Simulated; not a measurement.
# Stack of 1T-SrClI under Bi2Te2Se quintuple layer, shifted by a third of the diagonal in a perpendicular field, part 2 of 3

Aim: how the stack of 1T-SrClI under Bi2Te2Se quintuple layer, shifted by a third of the diagonal screens a field along its normal, and what the field does to its bands. A positive field points along +c.

Plane-wave DFT, PBE-D3(BJ), built-in PAW (the session's first sound run).

So far. Step 2 (Relaxation): The lattice constant a goes from 4.308 to 4.350 Å.

## (3) Single point, field 0, start network

A sawtooth potential applies the field, turning back in the middle of the vacuum. With the dipole correction the typed value is the field outside the slab. The induced dipole is small, so the SCF threshold is tight.

The cell differs from the one that the last finished run ended in (c 59.157 → 31.533 Å).

Input file input.yaml:

```yaml
crystal:
  lattice:
    - [4.3499738028, 0.0, 0.0]
    - [-2.1749869014, 3.767187819, 0.0]
    - [0.0, 0.0, 31.5329130732]
  atoms:
    - { symbol: I, position: [0.6666666667, 0.3333333333, 0.285416066] }
    - { symbol: Sr, position: [0.0, 0.0, 0.349559002] }
    - { symbol: Cl, position: [0.3333333333, 0.6666666667, 0.3941017161] }
    - { symbol: Te, position: [0.6666666667, 0.3333333333, 0.488981036] }
    - { symbol: Bi, position: [0.0, 0.0, 0.5440936267] }
    - { symbol: Se, position: [0.3333333333, 0.6666666667, 0.6016744767] }
    - { symbol: Bi, position: [0.6666666667, 0.3333333333, 0.6592679626] }
    - { symbol: Te, position: [0.0, 0.0, 0.714583934] }
kpoints:
  mp_grid: { grid: [12, 12, 1] }
  band_path:
    path: [[0, 0, 0], [0.5, 0, 0], [0.33333333, 0.33333333, 0], [0, 0, 0]]
    npoints: 16
hamiltonian:
  xc: pbe
  dispersion: d3bj
scf:
  occupations: { method: fermi_dirac, width: 0.02585 }
  convergence: { dr2_threshold: 1.0e-10 }
efield:
  axis: 3
  dipole_correction: true
  ramp_position: 0.97
  ramp_width: 0.06
  amplitude: 0
output:
  dos: { projected: true, e_range: [-6, 5] }
  bader: true
  write_potential: true
  write_density: true
  volumetric_format: npy
  elf: true
```

Started as:

```console
dft run input.yaml --threads 4 --pin off --max-ram 12288MiB --backend cpu --events-out ev --progress --plain --runs-dir out
```

Numbers of over 12 decimals in the logs are rounded to 6 here.

The program printed:

```text
[...]
Crystal: 8 atoms, lattice volume = 516.735 Å³
Basis set: ecut = 420 eV, 10167 PW (Γ)
Bands: 68, of which v1, the nominal top of the filled ones, is band 56 counted from 1 (55 counted from 0)
Symmetry: 6 space group operations
[...]
k-points: 19 of 144 (time reversal used)
[...]
SCF iter   1: F=—  HF=-56368.791877 eV  |F-HF|=—  |Δ(HF+E_count)|=         —  Δρ=7.78e-4  dr2=9.16e-3  ethr=1.77e-3  p=0.039 e·Å  D=1.37e-2 V/Å  ΔV_dip=-0.43 eV  dr2_dipole=2.41e-5  V_vac-E_F(+/−)=4.99/5.42 eV  ⟨swp⟩=11.8  Hψ=7044  notcnv=0  defer=17
efield: sawtooth ramp at fractional position 0.9700 (set: `efield.ramp_position`, or a place that a band, a saddle search or an elastic batch's reference lends), width 0.0600; the density the first Hamiltonian is built on has a dipole p = 0.039 e·Å; the dipole correction subtracts the counter field D = 1.37e-2 V/Å, which shifts the + side's vacuum level by -0.43 eV against the − side's; the planar-averaged density in the ramp window peaks in size at 1.4e-5 e/Å³
[...]
SCF iter   2: F=—  HF=-56368.794547 eV  |F-HF|=—  |Δ(HF+E_count)|=   2.67e-3  Δρ=5.67e-4  dr2=9.91e-3  ethr=8.18e-6  p=0.035 e·Å  D=1.21e-2 V/Å  ΔV_dip=-0.38 eV  dr2_dipole=1.41e-3  V_vac-E_F(+/−)=5.11/5.49 eV  ⟨swp⟩=3.0  Hψ=2918  notcnv=0  defer=83
[...]
SCF iter  14: F=-56368.794982 eV  HF=-56368.794982 eV  |F-HF|=2.18e-11  |Δ(HF+E_count)|=  1.31e-10  Δρ=2.80e-8  dr2=1.44e-11  ethr=1.00e-12  p=0.041 e·Å  D=1.42e-2 V/Å  ΔV_dip=-0.45 eV  dr2_dipole=9.48e-13  V_vac-E_F(+/−)=5.10/5.55 eV  ⟨swp⟩=13.1  Hψ=4254  notcnv=0
SCF 1 converged in 14 iterations: F = -56368.794982 eV  dr2 = 1.44e-11
[...]
NSCF: frozen V_eff on 49 k-points
efield: sawtooth ramp at fractional position 0.9700 (kept from the solve that this one continues, or follows in the run), width 0.0600; the density the first Hamiltonian is built on has a dipole p = 0.041 e·Å; the dipole correction subtracts the counter field D = 1.42e-2 V/Å, which shifts the + side's vacuum level by -0.45 eV against the − side's; the planar-averaged density in the ramp window peaks in size at 9.6e-6 e/Å³
[...]
SCF converged after 14 iterations
Free energy (F): -56368.794982 eV
[...]
Internal energy: -56368.794982 eV  (E = F + TS)
E sigma→0 (E₀):  -56368.794982 eV
Fermi energy:    1.318876 eV
Dipole field:    D = 0.014198 V/Å  (p = 0.040545 e·Å, saw-weighted, corrected)
Work function:   Φ+ = 5.1037 eV   Φ− = 5.5514 eV
Levels:          The Fermi level and band energies are counted from a zero that moves with the ramp; work functions are not
[...]
--- Band table (eV; the first three rows and the last of 19) ---
  k-point 0: bands = [... 52 lower, 0.1964, 0.5113, 0.5113, 0.5309, 1.6853, 2.6295, 2.6295, 3.2913, ... 8 higher]
  k-point 1: bands = [... 52 lower, 0.1331, 0.4315, 0.5083, 0.8528, 2.0932, 2.5961, 2.7474, 3.4934, ... 8 higher]
  k-point 2: bands = [... 52 lower, 0.0310, 0.4957, 0.5002, 0.7871, 2.3685, 3.0173, 3.1772, 3.6213, ... 8 higher]
  k-point 18: bands = [... 52 lower, -0.7403, -0.1847, 0.5693, 0.5738, 3.0215, 3.9118, 3.9205, 4.8452, ... 8 higher]
--- Bader charges: 8 sites ---
  site symbol  charge [e]  shift [e]
     0      I     -0.7135     0.0000
     1     Sr      1.5140     0.0000
     2     Cl     -0.8115     0.0000
     3     Te     -0.4072     0.0000
     4     Bi      0.8332     0.0000
     5     Se     -0.8293     0.0000
     6     Bi      0.8356     0.0000
     7     Te     -0.4212     0.0000
  estimated error of the sums over rays = 3.4e-4 e
```

Wall time 57 s (4 threads of Arm Neoverse V2, shared host); peak memory 1.8 GiB.

This step gave:

```
dipole along the normal            : 0.04054 e·Å
gap along the path                 : 0.8095 eV
smallest direct gap along the path : 1.130 eV
step between the vacuum levels     : -0.4477 eV
ionisation energy, upper face      : 5.547 eV
electron affinity, upper face      : 4.737 eV
ionisation energy, lower face      : 5.995 eV
gap, the smaller of path and mesh  : 0.8085 eV
```

Running mean over a fixed 2.8 Å (it still follows the layers) of the planar mean; the ramp of the sawtooth is left out. Table of electron's electrostatic potential energy less the Fermi level by z:

```csv
z (Å),electron's electrostatic potential energy less the Fermi level (eV)
3.5,5.55
4.0,5.55
4.5,5.55
5.0,5.55
5.5,5.54
6.0,5.51
6.5,5.34
7.0,4.69
7.5,3.65
8.0,2.55
8.5,1.32
9.0,0.119
9.5,-2.00
10.0,-4.21
10.5,-5.19
11.0,-5.75
11.5,-6.06
12.0,-5.09
12.5,-2.32
13.0,0.00604
13.5,0.887
14.0,1.76
14.5,1.96
15.0,0.822
15.5,-1.11
16.0,-3.43
16.5,-4.58
17.0,-5.08
17.5,-5.06
18.0,-4.54
18.5,-3.14
19.0,-2.14
19.5,-3.33
20.0,-4.63
20.5,-5.07
21.0,-5.02
21.5,-4.48
22.0,-3.18
22.5,-0.803
23.0,1.08
23.5,2.47
24.0,3.27
24.5,4.08
25.0,4.82
25.5,5.03
26.0,5.09
26.5,5.10
27.0,5.10
27.5,5.10
28.0,5.10
```

The density of states has structure finer than the step of the table below, so its rows give means over 0.25 eV, whole bins alone (the curve runs from -6 to 2.35 eV). Peaks (eV: height): -4.210: 19.5, -3.820: 21.3, -3.710: 52.4, -3.110: 11.9, -2.060: 19.9, -1.260: 18.3.

Table of density of states by energy, zero at the Fermi level of the run, which the smearing sets inside the gap; means over each step:

energy (eV), density of states (states/eV a cell) and a bar:
```
    -5.00        0.0 
    -4.75        1.7 ###
    -4.50        2.5 ####
    -4.25        6.6 ###########
    -4.00        6.6 ############
    -3.75       17.1 ##############################
    -3.50        4.0 #######
    -3.25        4.9 #########
    -3.00        5.6 ##########
    -2.75        6.8 ############
    -2.50        6.9 ############
    -2.25        8.8 ###############
    -2.00       11.5 ####################
    -1.75        5.5 ##########
    -1.50        5.7 ##########
    -1.25        9.0 ################
    -1.00        7.5 #############
    -0.75        6.7 ############
    -0.50        3.5 ######
    -0.25        0.0 
     0.00        0.0 
     0.25        0.0 
     0.50        0.1 
     0.75        0.2 
     1.00        0.6 #
     1.25        2.4 ####
     1.50        3.6 ######
     1.75        4.7 ########
     2.00        4.6 ########
```

Projected DOS per atom over height of the atomic layer and energy from the Fermi level. Layers: I Sr Cl Te Bi Se Bi Te from below.

Values in states/eV, 22 rows by 8 columns, each cell a mean:
```
0.0 0.0 0.0 0.8 1.3 0.1 1.2 0.8
0.0 0.0 0.0 0.9 1.4 0.1 1.4 0.9
0.0 0.0 0.0 0.6 0.9 0.1 0.9 0.6
0.0 0.0 0.0 0.1 0.2 0.0 0.2 0.1
0.0 0.0 0.0 0.0 0.0 0.0 0.0 0.0
0.0 0.0 0.0 0.0 0.0 0.0 0.0 0.0
0.0 0.0 0.0 0.0 0.0 0.0 0.0 0.0
0.0 0.0 0.0 1.0 0.2 0.9 0.2 1.0
0.0 0.0 0.0 2.0 0.3 2.1 0.3 2.0
1.4 0.0 0.1 2.0 0.3 1.9 0.3 1.9
3.1 0.0 0.1 0.7 0.4 0.2 0.3 0.8
5.5 0.1 0.4 1.2 0.8 0.6 0.8 1.3
2.3 0.1 0.2 1.2 0.9 0.8 0.8 1.2
2.1 0.1 0.3 0.7 0.7 1.0 0.7 0.8
0.0 0.0 0.3 0.8 1.0 1.3 1.0 0.9
0.1 0.0 3.2 0.3 0.5 1.1 0.6 0.4
0.3 0.3 7.8 0.6 0.5 0.8 0.5 0.3
0.1 0.2 2.7 0.4 0.5 0.6 0.4 0.2
0.0 0.0 0.1 0.3 0.4 0.6 0.4 0.2
0.0 0.0 0.0 0.0 0.0 0.0 0.0 0.0
0.0 0.0 0.0 0.0 0.0 0.0 0.0 0.0
0.0 0.0 0.0 0.0 0.0 0.0 0.0 0.0
```
Columns: height of the atomic layer (Å) from 9 to 22.5 (not evenly spaced); rows upwards: energy from the Fermi level (eV) from -5.96 to 2.32.

The electronic bands at the labelled points (eV, zero at the Fermi level of the run, which the smearing sets inside the gap):

```csv
point,band 53,band 54,band 55,band 56,band 57,band 58,band 59,band 60
Γ,-1.12,-0.81,-0.81,-0.79,0.37,1.31,1.31,1.97
halfway,-1.40,-1.28,-0.88,-0.47,1.09,1.95,2.36,2.62
M,-1.60,-1.25,-1.04,-1.01,1.28,2.13,2.27,2.75
halfway,-1.94,-1.25,-1.08,-0.68,1.89,1.93,2.43,3.18
K,-2.06,-1.50,-0.75,-0.75,1.70,2.59,2.60,3.53
halfway,-1.59,-1.08,-0.69,-0.66,1.57,1.86,2.26,2.73
Γ,-1.12,-0.81,-0.81,-0.79,0.37,1.31,1.31,1.97
```

Electrostatic potential energy in the ca plane at fractional y = 0.333, with atoms of I and Te and Bi within 0.2 Å of it. With pseudopotentials it is smooth inside the atoms' cores, unlike the true potential.

Ten even steps from '0' (-33 eV) to '9' (7 eV), each cell a mean:
```
88888999999998767888899999987667889999999999
89999999999975454689999999863102689999999999
68999999999855998479999999840000379999999999
68999999999857999469999999720000278999999999
68999999999865997479999999840000379999999999
89999999999985444689999999874113689999999999
88888999999998778888899999987777889999999999
88888899999999999888888999999889988899999999
88777889999999999887788888999999988889999999
88778889999999999887788888999999988889999999
88888899999999999888889999999888888899999999
```
Columns run along c (16.0 Å, from fractional 0.32 to 0.83 of the cell; values clipped at the 3rd and 97th percentile), rows up along a (4.3 Å). Atoms in or near the plane, at fractional coordinates: Te at (0.49, 0.67), Bi at (0.66, 0.67).

Valence density in the ca plane at fractional y = 0.333, with atoms of I and Te and Bi within 0.2 Å of it. It is the smooth field of the valence electrons, not physical close to the nuclei.

Values in units of 1e0 e/Å³, 6 rows by 16 columns, each cell a mean:
```
0.0 0.0 0.0 0.0 0.0 0.1 0.5 0.7 0.2 0.0 0.0 0.0 0.2 0.8 0.3 0.1
0.0 0.0 0.0 0.0 0.0 0.1 4.2 7.2 0.3 0.0 0.0 0.0 0.7 8.8 1.1 0.1
0.0 0.0 0.0 0.0 0.0 0.1 2.8 4.8 0.3 0.0 0.0 0.0 0.6 6.0 0.8 0.1
0.0 0.0 0.0 0.0 0.0 0.0 0.3 0.4 0.1 0.1 0.1 0.0 0.1 0.4 0.2 0.1
0.0 0.0 0.0 0.0 0.0 0.0 0.0 0.1 0.1 0.2 0.2 0.1 0.0 0.1 0.1 0.2
0.0 0.0 0.0 0.0 0.0 0.0 0.1 0.1 0.1 0.1 0.2 0.1 0.0 0.1 0.2 0.2
```
Columns run along c (16.0 Å, from fractional 0.06 to 0.57 of the cell), rows up along a (4.3 Å). Atoms in or near the plane, at fractional coordinates: I at (0.29, 0.67), Te at (0.49, 0.67).

ELF in the ca plane at fractional y = 0.333, with atoms of I and Te and Bi within 0.2 Å of it. It is the smooth field of the valence electrons, not physical close to the nuclei.

Values, 6 rows by 16 columns, each cell a mean:
```
0.43 0.05 0.16 0.08 0.59 0.55 0.54 0.18 0.14 0.23 0.38 0.37 0.36 0.27 0.07 0.01
0.67 0.11 0.01 0.21 0.64 0.11 0.45 0.21 0.03 0.27 0.30 0.30 0.19 0.04 0.01 0.00
0.65 0.09 0.03 0.17 0.66 0.21 0.49 0.20 0.04 0.25 0.34 0.33 0.20 0.06 0.01 0.00
0.31 0.05 0.28 0.10 0.49 0.59 0.49 0.19 0.22 0.29 0.32 0.35 0.46 0.39 0.12 0.01
0.08 0.12 0.54 0.30 0.08 0.22 0.26 0.29 0.43 0.56 0.16 0.34 0.62 0.65 0.31 0.03
0.09 0.11 0.50 0.25 0.15 0.35 0.30 0.27 0.39 0.50 0.17 0.34 0.61 0.62 0.27 0.03
```
Columns run along c (16.0 Å, from fractional 0.32 to 0.83 of the cell), rows up along a (4.3 Å). Atoms in or near the plane, at fractional coordinates: Te at (0.49, 0.67), Bi at (0.66, 0.67).

The gap is 0.81 eV, with the valence edge 5.55 eV and the conduction edge 4.74 eV under the upper vacuum level. Spin-orbit coupling, left out in this run, matters for the bands of elements this heavy.

## (4) Atoms held, field 0.03 V/Å

Changes to input.yaml since step 3:

```diff
@@ -30,6 +30,4 @@
   ramp_width: 0.06
-  amplitude: 0
+  amplitude: 0.03
 output:
-  dos: { projected: true, e_range: [-6, 5] }
-  bader: true
   write_potential: true
@@ -37,2 +35 @@
   volumetric_format: npy
-  elf: true
```

The program printed:

```text
[...]
Crystal: 8 atoms, lattice volume = 516.735 Å³
Basis set: ecut = 420 eV, 10167 PW (Γ)
Bands: 68, of which v1, the nominal top of the filled ones, is band 56 counted from 1 (55 counted from 0)
Symmetry: 6 space group operations
[...]
k-points: 19 of 144 (time reversal used)
[...]
k-point 0: bands = [... 52 lower, 0.2177, 0.5352, 0.5352, 0.5522, 1.7087, 2.6530, 2.6530, 3.3148, ... 8 higher]
  k-point 1: bands = [... 52 lower, 0.1451, 0.4528, 0.5321, 0.8761, 2.1167, 2.6196, 2.7709, 3.5168, ... 8 higher]
  k-point 2: bands = [... 52 lower, -0.0022, 0.5193, 0.5234, 0.8105, 2.3920, 3.0408, 3.2007, 3.6448, ... 8 higher]
  k-point 18: bands = [... 52 lower, -0.7757, -0.1617, 0.5930, 0.5971, 3.0451, 3.9350, 3.9435, 4.8682, ... 8 higher]
[key lines of the parts left out:]
SCF converged after 16 iterations
Free energy (F): -56368.796765 eV
Fermi energy:    1.342346 eV
Dipole field:    D = 0.027426 V/Å  (p = 0.078319 e·Å, saw-weighted, corrected)
```

Run time: 52 s. Hardware: 4 threads; peak memory 1.6 GiB; 3.4 min of CPU time.

The dipole is 0.0783 e·Å, 0.0378 e·Å from its value without field, and the gap 0.808 eV.

## (5) Atoms held, field -0.03 V/Å

Changes to input.yaml since step 4:

```diff
@@ -30,3 +30,3 @@
   ramp_width: 0.06
-  amplitude: 0.03
+  amplitude: -0.03
 output:
```

The program printed:

```text
[...]
Crystal: 8 atoms, lattice volume = 516.735 Å³
Basis set: ecut = 420 eV, 10167 PW (Γ)
Bands: 68, of which v1, the nominal top of the filled ones, is band 56 counted from 1 (55 counted from 0)
Symmetry: 6 space group operations
[...]
k-points: 19 of 144 (time reversal used)
[...]
k-point 0: bands = [... 52 lower, 0.1962, 0.4875, 0.4875, 0.5098, 1.6618, 2.6060, 2.6060, 3.2678, ... 8 higher]
  k-point 1: bands = [... 52 lower, 0.1583, 0.4104, 0.4846, 0.8294, 2.0697, 2.5726, 2.7239, 3.4699, ... 8 higher]
  k-point 2: bands = [... 52 lower, 0.0646, 0.4720, 0.4770, 0.7638, 2.3449, 2.9938, 3.1536, 3.5977, ... 8 higher]
  k-point 18: bands = [... 52 lower, -0.7050, -0.2078, 0.5456, 0.5504, 2.9978, 3.8884, 3.8974, 4.8221, ... 8 higher]
[key lines of the parts left out:]
SCF converged after 17 iterations
Free energy (F): -56368.794332 eV
Fermi energy:    1.295371 eV
Dipole field:    D = 0.000966 V/Å  (p = 0.002759 e·Å, saw-weighted, corrected)
```

The job ended after 54 s (4 threads; peak memory 1.6 GiB; 3.6 min of CPU time).

The dipole is 0.00276 e·Å, -0.0378 e·Å from its value without field, and the gap 0.809 eV.

## (6) Atoms held, field 0.15 V/Å

Changes to input.yaml since step 5:

```diff
@@ -30,3 +30,3 @@
   ramp_width: 0.06
-  amplitude: -0.03
+  amplitude: 0.15
 output:
```

The program printed:

```text
[...]
Crystal: 8 atoms, lattice volume = 516.735 Å³
Basis set: ecut = 420 eV, 10167 PW (Γ)
Bands: 68, of which v1, the nominal top of the filled ones, is band 56 counted from 1 (55 counted from 0)
Symmetry: 6 space group operations
[...]
k-points: 19 of 144 (time reversal used)
[...]
k-point 0: bands = [... 52 lower, 0.3086, 0.6304, 0.6304, 0.6387, 1.8016, 2.7462, 2.7462, 3.4081, ... 8 higher]
  k-point 1: bands = [... 52 lower, 0.2352, 0.5397, 0.6268, 0.9694, 2.2100, 2.7128, 2.8640, 3.6096, ... 8 higher]
  k-point 2: bands = [... 52 lower, 0.0037, 0.6134, 0.6154, 0.9039, 2.4853, 3.1339, 3.2936, 3.7384, ... 8 higher]
  k-point 18: bands = [... 52 lower, -0.9180, -0.0700, 0.6872, 0.6898, 3.1387, 4.0269, 4.0343, 4.9581, ... 8 higher]
[key lines of the parts left out:]
SCF converged after 15 iterations
Free energy (F): -56368.815229 eV
Fermi energy:    1.435757 eV
Dipole field:    D = 0.080332 V/Å  (p = 0.229402 e·Å, saw-weighted, corrected)
```

It took 51 s on 4 threads; peak memory 1.6 GiB; 3.3 min of CPU time.

The dipole is 0.229 e·Å, 0.189 e·Å from its value without field, and the gap 0.807 eV.

## (7) Atoms held, field 0.25 V/Å

Changes to input.yaml since step 6:

```diff
@@ -30,3 +30,3 @@
   ramp_width: 0.06
-  amplitude: 0.15
+  amplitude: 0.25
 output:
```

The program printed:

```text
[...]
Crystal: 8 atoms, lattice volume = 516.735 Å³
Basis set: ecut = 420 eV, 10167 PW (Γ)
Bands: 68, of which v1, the nominal top of the filled ones, is band 56 counted from 1 (55 counted from 0)
Symmetry: 6 space group operations
[...]
k-points: 19 of 144 (time reversal used)
[...]
k-point 0: bands = [... 52 lower, 0.3837, 0.7095, 0.7095, 0.7124, 1.8783, 2.8229, 2.8229, 3.4849, ... 8 higher]
  k-point 1: bands = [... 52 lower, 0.3107, 0.6128, 0.7053, 1.0468, 2.2867, 2.7895, 2.9407, 3.6859, ... 8 higher]
  k-point 2: bands = [... 52 lower, 0.0794, 0.6912, 0.6912, 0.9816, 2.5621, 3.2106, 3.3695, 3.8155, ... 8 higher]
  k-point 18: bands = [... 52 lower, -0.9265, 0.0058, 0.7650, 0.7664, 3.2157, 4.1019, 4.1084, 4.9939, ... 8 higher]
[key lines of the parts left out:]
SCF converged after 15 iterations
Free energy (F): -56368.844463 eV
Fermi energy:    1.512976 eV
Dipole field:    D = 0.124414 V/Å  (p = 0.355283 e·Å, saw-weighted, corrected)
```

Run time: 51 s. Hardware: 4 threads; peak memory 1.7 GiB.

The dipole is 0.355 e·Å, 0.315 e·Å from its value without field, and the gap 0.806 eV.

## (8) Single point, field -0.25 V/Å

Changes to input.yaml since step 7:

```diff
@@ -30,4 +30,6 @@
   ramp_width: 0.06
-  amplitude: 0.25
+  amplitude: -0.25
 output:
+  dos: { projected: true, e_range: [-6, 5] }
+  bader: true
   write_potential: true
@@ -35 +37,2 @@
   volumetric_format: npy
+  elf: true
```

The program printed:

```text
[...]
Crystal: 8 atoms, lattice volume = 516.735 Å³
Basis set: ecut = 420 eV, 10167 PW (Γ)
Bands: 68, of which v1, the nominal top of the filled ones, is band 56 counted from 1 (55 counted from 0)
Symmetry: 6 space group operations
[...]
k-points: 19 of 144 (time reversal used)
[...]
--- Bader charges: 8 sites ---
  site symbol  charge [e]  shift [e]
     0      I     -0.7039     0.0000
     1     Sr      1.5116     0.0000
     2     Cl     -0.8135     0.0000
     3     Te     -0.3889     0.0000
     4     Bi      0.8278     0.0000
     5     Se     -0.8291     0.0000
     6     Bi      0.8404     0.0000
     7     Te     -0.4443     0.0000
  estimated error of the sums over rays = 3.7e-4 e
[key lines of the parts left out:]
SCF converged after 16 iterations
Free energy (F): -56368.824223 eV
Fermi energy:    1.122034 eV
Dipole field:    D = -0.096159 V/Å  (p = -0.274597 e·Å, saw-weighted, corrected)
```

It took 63 s on 4 threads; peak memory 1.8 GiB.

The dipole is -0.275 e·Å, -0.315 e·Å from its value without field, and the gap 0.809 eV.

## (9) Response, atoms held

This step: plane-wave DFT, PBE-D3(BJ), built-in PAW; response to a field along the normal, atoms held.

The dipoles give the slope, and the difference of two potentials shows where the field is screened.

Numbers from this step:

```yaml
equivalent_conductor_thickness_p_eps_0ae: 13.91 Å
distance_between_the_outer_atoms: 13.53 Å
```

Dipole of the cell against applied field:

| applied field (V/Å) | dipole of the cell (e·Å) |
| --- | --- |
| -0.250 | -0.275 |
| -0.030 | 0.00276 |
| 0.000 | 0.0405 |
| 0.030 | 0.0783 |
| 0.150 | 0.229 |
| 0.250 | 0.355 |

Local field over the applied field, running mean. From the potentials at -0.03 and 0.03 V/Å; running mean over 2.5 Å. Table of local field over applied field by z:

```csv
z (Å),local field over applied field
5,0.996
6,0.965
7,0.793
8,0.463
9,0.197
10,0.195
11,0.270
12,0.315
13,0.396
14,0.383
15,0.208
16,0.0408
17,0.0204
18,0.0382
19,0.0422
20,0.0382
21,0.0189
22,0.0399
23,0.240
24,0.585
25,0.874
26,0.979
27,0.997
```

Electrons, planar mean, per unit field. The induced electron density by z:

```csv
z (Å),induced electron density (e/Å³ per V/Å)
5,1.5e-5
6,1.6e-4
7,0.00124
8,0.00341
9,5.7e-4
10,-0.00149
11,7.6e-5
12,2.4e-5
13,-0.00173
14,0.00140
15,0.00153
16,3.8e-4
17,-5.6e-4
18,9.1e-5
19,-1.5e-5
20,-1.1e-4
21,6.4e-4
22,-4.4e-4
23,-0.00153
24,-0.00285
25,-6.7e-4
26,-9.6e-5
27,-1.1e-5
```

The smaller of the gaps on the path and on the k-mesh, counted as 0 under 0.03 eV. The gap by applied field:

| applied field (V/Å) | gap (eV) |
| --- | --- |
| -0.250 | 0.809 |
| -0.030 | 0.809 |
| 0.000 | 0.808 |
| 0.030 | 0.808 |
| 0.150 | 0.807 |
| 0.250 | 0.806 |

By hand: between -0.03 and 0.03 V/Å the dipole changes by 0.07556 e·Å, a slope of 1.259 e·Å²/V. A perfect conductor of thickness t has p = ε₀AEt, so t = 180.95 × 1.259 / 16.387 = 13.91 Å (e/ε₀ = 180.95 V·Å, A in Å²).

The induced dipole is that of a conductor 13.91 Å thick.

(Part 2 of 3 ends here.)

[Logs are printed without paths, hosts, clocks, repeated set-up lines and the standing remarks that a program may print on its own settings, such as how far it seeks lower states.]

[Hosts, paths, dates, database ids (printed as entryN), source tags and the programs' standing remarks are cut or masked in the printed files.]

[Maps of the electrostatic potential energy from the program leave out the sawtooth potential of an applied field or a dipole correction, so their vacuum need not be flat; planar profiles and work functions include it.]

[The density of states shown here was stored with 400 of the rows of the run's finer table, so its peaks can read low, often by over a quarter, or be missed, and its means over a window can be off by a tenth or more.]
